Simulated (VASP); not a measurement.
# SiC (Moissanite) with PBE + D3(BJ): from relaxation to properties, part 3 of 6

How well does PBE + D3(BJ) reproduce what experiment finds for SiC (Moissanite)? The cell is relaxed first, and properties follow on it. Left out of this account: 1 further run (relaxation: it shows nothing beyond the runs told). The start is a cell from a database of measured crystal structures.

VASP 6.6.1, plane waves and PAW; the level of theory is named at each step.

So far, gap on the k-mesh (eV): step 2 (relaxing cell and atoms (PBE + D3(BJ))) 2.17. The relaxed cell has a = 3.073, c = 15.076 Å (conventional setting).

**4. Band structure (PBE + D3(BJ))**

Level of this step: PBE with D3(BJ); plane waves and PAW (Si, C) (VASP).

Levels along the symmetry lines show where the bands peak and cross; KPOINTS_OPT computes them in the converged potential.

Input file INCAR:

```
SYSTEM = SiC
PREC = Accurate
ENCUT = 520
EDIFF = 1E-06
NELM = 100
ISMEAR = 0
SIGMA = 0.05
LREAL = .FALSE.
ALGO = Normal
GGA = PE
IVDW = 12
NBANDS = 52
LORBIT = 11
LWAVE = .FALSE.
LCHARG = .FALSE.
KPAR = 8
```

Input file POSCAR:

```
SiC
1.0
    3.0729906900      0.0000000000      0.0000000000
   -1.5364953450      2.6612880031      0.0000000000
    0.0000000000      0.0000000000     15.0758547311
Si C
6 6
Direct
    0.0000000000      0.0000000000      0.9997201129
    0.0000000000      0.0000000000      0.4997201129
    0.3333333333      0.6666666667      0.1665062681
    0.6666666667      0.3333333333      0.6665062681
    0.6666666667      0.3333333333      0.3330012172
    0.3333333333      0.6666666667      0.8330012172
    0.3333333333      0.6666666667      0.0415070156
    0.6666666667      0.3333333333      0.5415070156
    0.6666666667      0.3333333333      0.2079938705
    0.3333333333      0.6666666667      0.7079938705
    0.0000000000      0.0000000000      0.3743715157
    0.0000000000      0.0000000000      0.8743715157
```

Input file KPOINTS:

```
Automatic mesh
0
Gamma
7 7 2
0 0 0
```

Input file KPOINTS_OPT:

```
Line mode
12
Line-mode
Reciprocal
  0.00000000   0.00000000   0.00000000 GAMMA
  0.50000000   0.00000000   0.00000000 M

  0.50000000   0.00000000   0.00000000 M
  0.33333333   0.33333333   0.00000000 K

  0.33333333   0.33333333   0.00000000 K
  0.00000000   0.00000000   0.00000000 GAMMA

  0.00000000   0.00000000   0.00000000 GAMMA
  0.00000000   0.00000000   0.50000000 A

  0.00000000   0.00000000   0.50000000 A
  0.50000000   0.00000000   0.50000000 L

  0.50000000   0.00000000   0.50000000 L
  0.33333333   0.33333333   0.50000000 H

  0.33333333   0.33333333   0.50000000 H
  0.00000000   0.00000000   0.50000000 A

  0.50000000   0.00000000   0.50000000 L
  0.50000000   0.00000000   0.00000000 M

  0.33333333   0.33333333   0.00000000 K
  0.33333333   0.33333333   0.50000000 H
```

Potentials, in the order of the species: Si and C (PBE family, release 64).

On the command line:

```console
mpirun -np 8 vasp_std
```

What it wrote:

```text
[banner, memory and clock lines left out]
running    8 mpi-ranks, on    1 nodes
 distrk:  each k-point on    1 cores,    8 groups
 distr:  one band on    1 cores,    1 groups

 POSCAR found type information on POSCAR SiC
 POSCAR found :  2 types and      12 ions
 [... a notice as in an earlier step ...]

 LDA part: xc-table for (Slater+PW92), standard interpolation
 POSCAR, INCAR and KPOINTS ok, starting setup
 FFT: planning ... GRIDC
 FFT: planning ... GRID_SOFT
 FFT: planning ... GRID
 WAVECAR not read
 entering main loop
       N       E                     dE             d eps       ncg     rms          rms(c)
DAV:   1     0.930727925381E+02    0.93073E+02   -0.20710E+04  1664   0.826E+02
DAV:   2    -0.918469387375E+02   -0.18492E+03   -0.17255E+03  2072   0.170E+02
DAV:   3    -0.101488030470E+03   -0.96411E+01   -0.95316E+01  2128   0.327E+01
DAV:   4    -0.101574755379E+03   -0.86725E-01   -0.86634E-01  2032   0.366E+00
DAV:   5    -0.101575515938E+03   -0.76056E-03   -0.76042E-03  2076   0.337E-01    0.218E+01
DAV:   6    -0.905609646154E+02    0.11015E+02   -0.16140E+01  1992   0.145E+01    0.996E+00
DAV:   7    -0.903830870216E+02    0.17788E+00   -0.37066E+00  2060   0.624E+00    0.423E+00
DAV:   8    -0.903294167708E+02    0.53670E-01   -0.14786E-01  1928   0.133E+00    0.151E+00
DAV:   9    -0.903227479174E+02    0.66689E-02   -0.26195E-02  1972   0.646E-01    0.189E-01
DAV:  10    -0.903235863989E+02   -0.83848E-03   -0.27192E-03  2052   0.165E-01    0.978E-02
DAV:  11    -0.903237787101E+02   -0.19231E-03   -0.28247E-04  1876   0.680E-02    0.313E-02
DAV:  12    -0.903237780812E+02    0.62885E-06   -0.20849E-05  1912   0.163E-02    0.146E-02
DAV:  13    -0.903237800287E+02   -0.19475E-05   -0.32585E-06  1948   0.662E-03    0.494E-03
DAV:  14    -0.903237799548E+02    0.73859E-07   -0.57812E-07  1028   0.260E-03
   1 F= -.93960397E+02 E0= -.93960397E+02  d E =-.664611E-18
 Start KPOINTS_OPT (optional k-point list driver)
k-point batch [1-16\108]
       N       E                     dE             ncg
DAV:   1     0.491274548307E+04   -0.13143E+05     1664
DAV:   2     0.207882585623E+04   -0.28339E+04     2068
DAV:   3     0.193033195825E+04   -0.14849E+03     2140
DAV:   4     0.192902889554E+04   -0.13031E+01     2040
DAV:   5     0.192901709103E+04   -0.11805E-01     2040
DAV:   6     0.192901694243E+04   -0.14860E-03     2104
DAV:   7     0.192901694031E+04   -0.21158E-05     1844
DAV:   8     0.192901694021E+04   -0.98689E-07     1592
[...]
k-point batch [97-108\108]
       N       E                     dE             ncg
DAV:   1     0.104125964327E+05   -0.21762E+05     1248
DAV:   2     0.856634872600E+04   -0.18462E+04     1472
DAV:   3     0.848767803670E+04   -0.78671E+02     1736
DAV:   4     0.848704218391E+04   -0.63585E+00     1600
DAV:   5     0.848703677557E+04   -0.54083E-02     1640
DAV:   6     0.848703671413E+04   -0.61435E-04     1584
DAV:   7     0.848703671345E+04   -0.67583E-06     1400
```

Run time: 38 s. Hardware: 8 MPI ranks of Intel Xeon Platinum 8375C at 2.90GHz (Ice Lake), shared host; peak memory 2.9 GiB; 4.9 min of CPU time.

From OUTCAR (step 4):

```text
 Found     16 irreducible k-points:

   k-points           NKPTS =     16   k-points in BZ     NKDIM =     16   number of bands    NBANDS=     52

   NELECT =      48.0000    total number of electrons

 E-fermi :   8.5254

 k-point     1 :       0.0000    0.0000    0.0000
  band No.  band energies     occupation
    ...
     20       7.9305      2.00000
     21       7.9305      2.00000
     22       8.1976      2.00000
     23       8.2322      2.00000
     24       8.2322      2.00000
     25      13.4692      0.00000
     26      13.6388      0.00000
     27      14.0524      0.00000
     28      14.5628      0.00000
     29      14.6184      0.00000
    ...

 k-point     2 :       0.1429   -0.0000    0.0000
  band No.  band energies     occupation
    ...
     20       7.1386      2.00000
     21       7.5658      2.00000
     22       7.6116      2.00000
     23       7.9738      2.00000
     24       8.0663      2.00000
     25      13.2940      0.00000
     26      13.6870      0.00000
     27      13.7113      0.00000
     28      14.3920      0.00000
     29      14.7632      0.00000
    ...

 Edisp (eV)   -3.63662

  Total       0.00365     0.00365     0.00786     0.00000     0.00000     0.00000
  in kB       0.04746     0.04746     0.10212     0.00000     0.00000     0.00000
  external pressure =        0.07 kB  Pullay stress =        0.00 kB

 POSITION                                       TOTAL-FORCE (eV/Angst)
 -----------------------------------------------------------------------------------
      0.00000      0.00000     15.07164        -0.000000     -0.000000      0.000026
      0.00000      0.00000      7.53371         0.000000      0.000000      0.000026
     -0.00000      1.77419      2.51022         0.000000     -0.000000      0.000702
      1.53650      0.88710     10.04815        -0.000000      0.000000      0.000702
      1.53650      0.88710      5.02028         0.000000     -0.000000     -0.000142
     -0.00000      1.77419     12.55821        -0.000000      0.000000     -0.000142
     -0.00000      1.77419      0.62575         0.000000     -0.000000     -0.000456
      1.53650      0.88710      8.16368        -0.000000      0.000000     -0.000456
      1.53650      0.88710      3.13569         0.000000     -0.000000      0.000196
     -0.00000      1.77419     10.67361        -0.000000      0.000000      0.000196
      0.00000      0.00000      5.64397        -0.000000      0.000000     -0.000327
      0.00000      0.00000     13.18190         0.000000     -0.000000     -0.000327
 -----------------------------------------------------------------------------------
    total drift:                               -0.000000     -0.000000      0.000086

  FREE ENERGIE OF THE ION-ELECTRON SYSTEM (eV)
  ---------------------------------------------------
  free  energy   TOTEN  =       -93.9603965321 eV

  energy  without entropy=      -93.9603965321  energy(sigma->0) =      -93.96039653

[... 10 parts as in an earlier step ...]

[... 4 further parts left out ...]
```

Numbers from this step:

```yaml
bands: 52
fermi_energy: 8.525 eV
pressure: 0.006568 GPa
least_gap_on_mesh_and_path: 2.019 eV
least_direct_gap_on_mesh_and_path: 3.124 eV
conduction_bottom_at_k: 0.5, 0, 0.2273
least_direct_gap_at_k: 0.5, 0, 0
```

Electronic bands along the path, in eV, zero at the valence-band top; v1 is the highest filled band, c1 the lowest empty one:

```
          point     v4     v3     v2     v1    c1    c2    c3    c4
              Γ  -0.30  -0.03   0.00   0.00  5.24  5.41  5.82  6.33
0.55 of the way  -1.25  -1.22  -0.81  -0.61  3.43  3.61  4.21  4.82
              M  -1.82  -1.79  -1.67  -1.10  2.02  2.22  3.23  3.91
0.55 of the way  -2.51  -2.24  -2.08  -1.77  2.92  3.62  4.47  5.04
              K  -3.17  -2.22  -2.07  -2.07  3.49  3.49  3.78  5.09
0.45 of the way  -2.02  -1.83  -1.32  -0.87  4.67  4.68  4.83  5.04
              Γ  -0.30  -0.03   0.00   0.00  5.24  5.41  5.82  6.33
0.45 of the way  -0.21  -0.20  -0.02  -0.02  5.25  5.37  5.88  6.25
              A  -0.10  -0.10  -0.10  -0.10  5.30  5.30  6.05  6.05
0.45 of the way  -0.90  -0.90  -0.61  -0.61  4.08  4.08  4.97  4.97
              L  -1.72  -1.72  -1.31  -1.31  2.07  2.07  3.45  3.45
0.45 of the way  -2.60  -2.60  -1.63  -1.63  3.10  3.10  4.48  4.48
              H  -2.65  -2.65  -2.26  -2.26  3.67  3.67  4.36  4.36
0.55 of the way  -1.68  -1.68  -0.74  -0.74  4.94  4.94  5.29  5.29
              A  -0.10  -0.10  -0.10  -0.10  5.30  5.30  6.05  6.05
      jump to L  -1.72  -1.72  -1.31  -1.31  2.07  2.07  3.45  3.45
0.45 of the way  -1.97  -1.64  -1.51  -1.17  2.02  2.16  3.30  3.66
              M  -1.82  -1.79  -1.67  -1.10  2.02  2.22  3.23  3.91
      jump to K  -3.17  -2.22  -2.07  -2.07  3.49  3.49  3.78  5.09
0.45 of the way  -3.02  -2.32  -2.14  -2.14  3.56  3.56  3.92  4.88
              H  -2.65  -2.65  -2.26  -2.26  3.67  3.67  4.36  4.36
```

Of the projections kept (Si, C), the largest for each band there; the rest of the weight can lie on other orbitals:

```
point      v4      v3      v2      v1       c1       c2       c3       c4
    Γ  C 0.84  C 0.89  C 0.90  C 0.90  Si 0.59  Si 0.61  Si 0.59  Si 0.60
    M  C 0.67  C 0.67  C 0.68  C 0.73   C 0.59  Si 0.57  Si 0.72   C 0.57
    K  C 0.58  C 0.64  C 0.64  C 0.64  Si 0.56  Si 0.56  Si 0.58   C 0.80
    Γ  C 0.84  C 0.89  C 0.90  C 0.90  Si 0.59  Si 0.61  Si 0.59  Si 0.60
    A  C 0.88  C 0.88  C 0.88  C 0.88  Si 0.59  Si 0.59  Si 0.61  Si 0.61
    L  C 0.68  C 0.68  C 0.71  C 0.71  Si 0.51  Si 0.51  Si 0.64  Si 0.64
```

The path lowers the gap by 0.15 eV against the mesh alone, so a band edge lies off the mesh.

The path shows an indirect gap of 2.02 eV (valence top at Γ, conduction bottom between L and M). The least direct gap is 3.12 eV.

**5. Total and projected DOS (PBE + D3(BJ))**

Here the states are counted by energy and projected on the atoms. The mesh is finer than in the run before.

Edit INCAR of step 4 so:

```diff
@@ -5,3 +5,3 @@
 NELM = 100
-ISMEAR = 0
+ISMEAR = -5
 SIGMA = 0.05
@@ -16 +16,2 @@
 KPAR = 8
+NEDOS = 2001
```

POSCAR is that of step 4.

Input file KPOINTS:

```
Automatic mesh
0
Gamma
11 11 2
0 0 0
```

On the command line:

```console
mpirun -np 8 vasp_std
```

What it wrote:

```text
[... set-up lines as in an earlier step ...]
 entering main loop
       N       E                     dE             d eps       ncg     rms          rms(c)
DAV:   1     0.922880463268E+02    0.92288E+02   -0.20591E+04  3328   0.824E+02
DAV:   2    -0.918977450342E+02   -0.18419E+03   -0.17260E+03  4108   0.170E+02
DAV:   3    -0.101491620494E+03   -0.95939E+01   -0.94831E+01  4264   0.328E+01
DAV:   4    -0.101577096902E+03   -0.85476E-01   -0.85395E-01  3992   0.366E+00
DAV:   5    -0.101577839938E+03   -0.74304E-03   -0.74289E-03  4112   0.336E-01    0.218E+01
DAV:   6    -0.905684724031E+02    0.11009E+02   -0.16071E+01  3940   0.145E+01    0.996E+00
DAV:   7    -0.903936949580E+02    0.17478E+00   -0.37138E+00  4172   0.625E+00    0.423E+00
DAV:   8    -0.903398675548E+02    0.53827E-01   -0.14734E-01  3872   0.133E+00    0.152E+00
DAV:   9    -0.903331592561E+02    0.67083E-02   -0.26166E-02  3952   0.647E-01    0.189E-01
DAV:  10    -0.903339934147E+02   -0.83416E-03   -0.27101E-03  4092   0.165E-01    0.978E-02
DAV:  11    -0.903341862403E+02   -0.19283E-03   -0.28133E-04  3748   0.679E-02    0.314E-02
DAV:  12    -0.903341856136E+02    0.62673E-06   -0.20892E-05  3924   0.163E-02    0.147E-02
DAV:  13    -0.903341875259E+02   -0.19123E-05   -0.30796E-06  3852   0.646E-03    0.438E-03
DAV:  14    -0.903341874686E+02    0.57336E-07   -0.64533E-07  2092   0.273E-03
   1 F= -.93970804E+02 E0= -.93970804E+02  d E =0.000000E+00
```

Run time: 18 s. Hardware: 8 MPI ranks; peak memory 2.9 GiB; 2.4 min of CPU time.

From OUTCAR (step 5):

```text
   k-points           NKPTS =     32   k-points in BZ     NKDIM =     32   number of bands    NBANDS=     52

   NELECT =      48.0000    total number of electrons

 E-fermi :   8.2372

 k-point     1 :       0.0000    0.0000    0.0000
  band No.  band energies     occupation
    ...
     20       7.9290      2.00000
     21       7.9290      2.00000
     22       8.1962      2.00000
     23       8.2307      2.00000
     24       8.2307      2.00000
     25      13.4686      0.00000
     26      13.6382      0.00000
     27      14.0517      0.00000
     28      14.5622      0.00000
     29      14.6172      0.00000
    ...

 Edisp (eV)   -3.63662

  Total      -0.01533    -0.01533     0.03278     0.00000     0.00000     0.00000
  in kB      -0.19915    -0.19915     0.42594     0.00000     0.00000     0.00000
  external pressure =        0.01 kB  Pullay stress =        0.00 kB

 POSITION                                       TOTAL-FORCE (eV/Angst)
 -----------------------------------------------------------------------------------
      0.00000      0.00000     15.07164        -0.000000     -0.000000     -0.001623
      0.00000      0.00000      7.53371         0.000000     -0.000000     -0.001623
     -0.00000      1.77419      2.51022         0.000000     -0.000000     -0.000961
      1.53650      0.88710     10.04815         0.000000     -0.000000     -0.000961
      1.53650      0.88710      5.02028         0.000000     -0.000000     -0.002118
     -0.00000      1.77419     12.55821        -0.000000      0.000000     -0.002118
     -0.00000      1.77419      0.62575        -0.000000     -0.000000      0.001027
      1.53650      0.88710      8.16368        -0.000000      0.000000      0.001027
      1.53650      0.88710      3.13569        -0.000000     -0.000000      0.001848
     -0.00000      1.77419     10.67361         0.000000     -0.000000      0.001848
      0.00000      0.00000      5.64397        -0.000000      0.000000      0.001826
      0.00000      0.00000     13.18190         0.000000     -0.000000      0.001826
 -----------------------------------------------------------------------------------
    total drift:                               -0.000000     -0.000000      0.000108

  FREE ENERGIE OF THE ION-ELECTRON SYSTEM (eV)
  ---------------------------------------------------
  free  energy   TOTEN  =       -93.9708040459 eV

  energy  without entropy=      -93.9708040459  energy(sigma->0) =      -93.97080405

[... 7 parts as in an earlier step ...]

[... 9 further parts left out ...]
```

Numbers from this step:

```yaml
irreducible_k_points: 32
free_energy_toten: -93.9708 eV
fermi_energy: 8.237 eV
pressure: 9.21e-4 GPa
conduction_bottom_at_k: 0.4545, 0, 0
least_direct_gap_at_k: 0.4545, 0, 0
gap_on_the_k_mesh: 2.082 eV
least_direct_gap_on_the_k_mesh: 3.161 eV
```

The density of states has structure finer than the step of the table below, so its rows give means over 0.5 eV, whole bins alone (the curve runs from -12.0 to 5.58 eV). Peaks (eV: height): total -7.29: 7.44, -3.28: 6.57, -2.36: 7.34, -1.77: 7.70; C p -7.29: 1.31, -2.36: 2.44, -1.77: 2.80, 4.83: 0.465; Si p -10.55: 0.618, -3.28: 1.17, -2.36: 1.29, -1.77: 1.27; Si s -7.29: 1.87; C s -10.55: 2.24, -7.21: 0.307.

States under -12.0 eV and over 5.6 eV are left out. Table of density of states by energy, zero at the valence-band top; means over each step; values in states/eV/cell:

```
energy (eV)   total      C p     Si p     Si s      C s
      -11.5    3.61   0.0469    0.279    0.416     1.27
      -11.0    3.36   0.0343    0.316    0.261     1.28
      -10.5    3.32   0.0188    0.378    0.108     1.39
      -10.0  0.0138   4.5e-5  0.00163   2.3e-4  0.00605
       -9.5       0        0        0        0        0
       -9.0       0        0        0        0        0
       -8.5   0.325   0.0540   0.0305   0.0637  0.00805
       -8.0    2.08    0.353    0.179    0.443   0.0576
       -7.5    4.96    0.867    0.351     1.19    0.185
       -7.0    4.50    0.796    0.334     1.01    0.262
       -6.5    3.32    0.601    0.300    0.585    0.274
       -6.0    2.39    0.458    0.266    0.302    0.206
       -5.5    2.76    0.581    0.380    0.232    0.171
       -5.0    3.94    0.900    0.599    0.258    0.167
       -4.5    4.52     1.10    0.711    0.268    0.170
       -4.0    4.24     1.10    0.690    0.215    0.135
       -3.5    5.71     1.61    0.996    0.206    0.123
       -3.0    5.87     1.77     1.03    0.172    0.108
       -2.5    6.61     2.16     1.17    0.124   0.0834
       -2.0    6.66     2.34     1.12   0.0889   0.0648
       -1.5    6.87     2.60     1.08   0.0610   0.0460
       -1.0    4.44     1.80    0.598   0.0272   0.0257
       -0.5    2.39     1.05    0.252  0.00614  0.00701
        0.0   0.485    0.226   0.0371   1.9e-4   2.1e-4
        0.5       0        0        0        0        0
        1.0       0        0        0        0        0
        1.5       0        0        0        0        0
        2.0   0.119  0.00566   0.0109  0.00211  0.00901
        2.5   0.943   0.0513   0.0884   0.0210   0.0662
        3.0    1.30   0.0908    0.123   0.0366   0.0757
        3.5    2.35    0.181    0.213   0.0977    0.107
        4.0    2.82    0.231    0.267    0.148    0.120
        4.5    3.85    0.397    0.362    0.192    0.127
        5.0    3.52    0.322    0.324    0.328    0.114
```

The gap on this mesh is 2.08 eV, over the 2.02 eV of the band run, since this mesh misses a band edge. In the top eV of the valence band the largest shares in the PAW spheres are C p 43 % and Si p 11 %. The rest lies in smaller channels or between the spheres.

[end of part 3 of 6]

[Lines on the potential files, build, host, timing and source positions are cut from VASP's logs without a mark.]

[Logs are printed without paths, hosts, clocks, repeated set-up lines and the standing remarks that a program may print on its own settings, such as how far it seeks lower states.]

[Hosts, paths, dates, database ids (printed as entryN), source tags and the programs' standing remarks are cut or masked in the printed files.]

[A measured line is paired with the nearest computed mode of its activity, which favours agreement.]

[In band tables of VASP the shares of atoms and orbitals are scaled to a sum of 1 inside the atoms' spheres.]
